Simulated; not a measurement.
Geometry optimisation: input, command and trajectory.

```yaml
crystal:
  lattice:
    - [4.7288687443, 0.0, 0.0]
    - [-2.3644343722, 4.0953204638, 0.0]
    - [0.0, 0.0, 7.6023384921]
  atoms:
    - { symbol: Ca, position: [0.3333333333, 0.6666666667, 0.45] }
    - { symbol: Ca, position: [0.6666666667, 0.3333333333, 0.95] }
    - { symbol: Ca, position: [0.3333333333, 0.6666666667, 0.05] }
    - { symbol: Ca, position: [0.6666666667, 0.3333333333, 0.55] }
    - { symbol: Re, position: [0.0, 0.0, 0.25] }
    - { symbol: Re, position: [0.0, 0.0, 0.75] }
basis:
  ecutwfc: 420
kpoints:
  mp_grid: { grid: [6, 6, 2] }
hamiltonian:
  xc: pbe
scf:
  occupations: { method: gaussian, width: 0.1 }
  lower_state_search: "off"
output:
  forces: true
  stress: true
  eigenvalues: true
relax:
  adjacent_minimum: "off"
  f_tol: 0.04
  max_steps: 70
  cell: { stress_tol: 0.4 }
```

```bash
dft run input.yaml --threads 1 --pin off --max-ram 2560MiB --backend cpu --events-out ev --progress --plain --runs-dir out
```

Computed with DFT PBE, scalar-relativistic, plane waves, PAW.

Of 10 frames 10 are shown, positions in Å and forces in eV/Å; the SCF threshold varies from step to step. Steps run on the plane waves of an earlier cell, with a Pulay correction in the pressure. The basis is chosen afresh for the last frame, the zero of the energies, and at times for earlier ones too; energy and pressure step there, also at an unchanged geometry.

```xyz
6
Lattice="4.7289 0.0000 0.0000 -2.3644 4.0953 0.0000 0.0000 0.0000 7.6023" Properties=species:S:1:pos:R:3:forces:R:3 pbc="T T T" step=1 free_energy_over_end_meV_per_atom=734.86 pressure_GPa=-0.68
Ca    0.0000    2.7302    3.4211    0.0000    0.0000    0.3565
Ca    2.3644    1.3651    7.2222    0.0000    0.0000    0.3565
Ca    0.0000    2.7302    0.3801    0.0000    0.0000   -0.3565
Ca    2.3644    1.3651    4.1813    0.0000    0.0000   -0.3565
Re    0.0000    0.0000    1.9006    0.0000    0.0000    0.0000
Re    0.0000    0.0000    5.7018    0.0000    0.0000    0.0000
6
Lattice="4.8190 0.0000 0.0000 -2.4095 4.1734 0.0000 0.0000 0.0000 7.2317" Properties=species:S:1:pos:R:3:forces:R:3 pbc="T T T" step=2 free_energy_over_end_meV_per_atom=605.24 pressure_GPa=-1.31
Ca    0.0000    2.7823    3.3006    0.0000    0.0000    0.5854
Ca    2.4095    1.3911    6.9164    0.0000    0.0000    0.5854
Ca    0.0000    2.7823    0.3153    0.0000    0.0000   -0.5854
Ca    2.4095    1.3911    3.9311    0.0000    0.0000   -0.5854
Re    0.0000    0.0000    1.8079    0.0000    0.0000    0.0000
Re    0.0000    0.0000    5.4238    0.0000    0.0000    0.0000
6
Lattice="4.8968 0.0000 0.0000 -2.4484 4.2408 0.0000 0.0000 0.0000 6.8608" Properties=species:S:1:pos:R:3:forces:R:3 pbc="T T T" step=3 free_energy_over_end_meV_per_atom=446.42 pressure_GPa=-1.59
Ca    0.0000    2.8272    3.1860    0.0000    0.0000    0.7917
Ca    2.4484    1.4136    6.6164    0.0000    0.0000    0.7917
Ca    0.0000    2.8272    0.2443    0.0000    0.0000   -0.7917
Ca    2.4484    1.4136    3.6747    0.0000    0.0000   -0.7917
Re    0.0000    0.0000    1.7152    0.0000    0.0000    0.0000
Re    0.0000    0.0000    5.1456    0.0000    0.0000    0.0000
6
Lattice="4.9661 0.0000 0.0000 -2.4830 4.3008 0.0000 0.0000 0.0000 6.4902" Properties=species:S:1:pos:R:3:forces:R:3 pbc="T T T" step=4 free_energy_over_end_meV_per_atom=276.94 pressure_GPa=-1.45
Ca    0.0000    2.8672    3.0708    0.0000    0.0000    0.8940
Ca    2.4830    1.4336    6.3159    0.0000    0.0000    0.8940
Ca    0.0000    2.8672    0.1742    0.0000    0.0000   -0.8940
Ca    2.4830    1.4336    3.4193    0.0000    0.0000   -0.8940
Re    0.0000    0.0000    1.6225    0.0000    0.0000    0.0000
Re    0.0000    0.0000    4.8676    0.0000    0.0000    0.0000
6
Lattice="5.0292 0.0000 0.0000 -2.5146 4.3554 0.0000 0.0000 0.0000 6.1129" Properties=species:S:1:pos:R:3:forces:R:3 pbc="T T T" step=5 free_energy_over_end_meV_per_atom=115.96 pressure_GPa=-0.65
Ca    0.0000    2.9036    2.9572    0.0000    0.0000    0.7403
Ca    2.5146    1.4518    6.0137    0.0000    0.0000    0.7403
Ca    0.0000    2.9036    0.0992    0.0000    0.0000   -0.7403
Ca    2.5146    1.4518    3.1557    0.0000    0.0000   -0.7403
Re    0.0000    0.0000    1.5282    0.0000    0.0000    0.0000
Re    0.0000    0.0000    4.5847    0.0000    0.0000    0.0000
6
Lattice="5.1051 0.0000 0.0000 -2.5526 4.4211 0.0000 0.0000 0.0000 5.7456" Properties=species:S:1:pos:R:3:forces:R:3 pbc="T T T" step=6 free_energy_over_end_meV_per_atom=19.03 pressure_GPa=0.99
Ca    0.0000    2.9474    2.8348    0.0000    0.0000    0.3800
Ca    2.5526    1.4737    5.7076    0.0000    0.0000    0.3800
Ca    0.0000    2.9474    0.0380    0.0000    0.0000   -0.3800
Ca    2.5526    1.4737    2.9108    0.0000    0.0000   -0.3800
Re    0.0000    0.0000    1.4364    0.0000    0.0000    0.0000
Re    0.0000    0.0000    4.3092    0.0000    0.0000    0.0000
6
Lattice="5.3205 0.0000 0.0000 -2.6602 4.6077 0.0000 0.0000 0.0000 5.6759" Properties=species:S:1:pos:R:3:forces:R:3 pbc="T T T" step=7 free_energy_over_end_meV_per_atom=17.60 pressure_GPa=-3.60
Ca    0.0000    3.0718    2.8324    0.0000    0.0000    0.0609
Ca    2.6602    1.5359    5.6704    0.0000    0.0000    0.0609
Ca    0.0000    3.0718    0.0055    0.0000    0.0000   -0.0609
Ca    2.6602    1.5359    2.8435    0.0000    0.0000   -0.0609
Re    0.0000    0.0000    1.4190    0.0000    0.0000    0.0000
Re    0.0000    0.0000    4.2569    0.0000    0.0000    0.0000
6
Lattice="5.1985 0.0000 0.0000 -2.5992 4.5020 0.0000 0.0000 0.0000 5.5772" Properties=species:S:1:pos:R:3:forces:R:3 pbc="T T T" step=8 free_energy_over_end_meV_per_atom=1.14 pressure_GPa=0.40
Ca    0.0000    3.0013    2.7900    0.0000    0.0000   -0.0160
Ca    2.5992    1.5007    5.5786    0.0000    0.0000   -0.0160
Ca    0.0000    3.0013   -0.0014    0.0000    0.0000    0.0160
Ca    2.5992    1.5007    2.7872    0.0000    0.0000    0.0160
Re    0.0000    0.0000    1.3943    0.0000    0.0000    0.0000
Re    0.0000    0.0000    4.1829    0.0000    0.0000    0.0000
6
Lattice="5.1968 0.0000 0.0000 -2.5984 4.5006 0.0000 0.0000 0.0000 5.6163" Properties=species:S:1:pos:R:3:forces:R:3 pbc="T T T" step=9 free_energy_over_end_meV_per_atom=0.69 pressure_GPa=-0.04
Ca    0.0000    3.0004    2.8081    0.0000    0.0000    0.0011
Ca    2.5984    1.5002    5.6162    0.0000    0.0000    0.0011
Ca    0.0000    3.0004    0.0001    0.0000    0.0000   -0.0011
Ca    2.5984    1.5002    2.8083    0.0000    0.0000   -0.0011
Re    0.0000    0.0000    1.4041    0.0000    0.0000    0.0000
Re    0.0000    0.0000    4.2123    0.0000    0.0000    0.0000
6
Lattice="5.1968 0.0000 0.0000 -2.5984 4.5006 0.0000 0.0000 0.0000 5.6163" Properties=species:S:1:pos:R:3:forces:R:3 pbc="T T T" step=10 free_energy_over_end_meV_per_atom=0.00 pressure_GPa=0.03
Ca    0.0000    3.0004    2.8081    0.0000    0.0000    0.0011
Ca    2.5984    1.5002    5.6162    0.0000    0.0000    0.0011
Ca    0.0000    3.0004    0.0001    0.0000    0.0000   -0.0011
Ca    2.5984    1.5002    2.8083    0.0000    0.0000   -0.0011
Re    0.0000    0.0000    1.4041    0.0000    0.0000    0.0000
Re    0.0000    0.0000    4.2123    0.0000    0.0000    0.0000
```

The start puts this composition into another compound's structure type, which needn't suit it. At the end the space group is P6/mmm (tolerance 0.05 Å).

The run took 68 s on 1 thread of Intel(R) Xeon(R) Platinum 8259CL CPU @ 2.50GHz (Skylake/Cascade Lake) (shared host), peak memory 0.47 GiB.

The k mesh is coarse. Spin–orbit coupling is left out, which can shift energies with elements as heavy as these.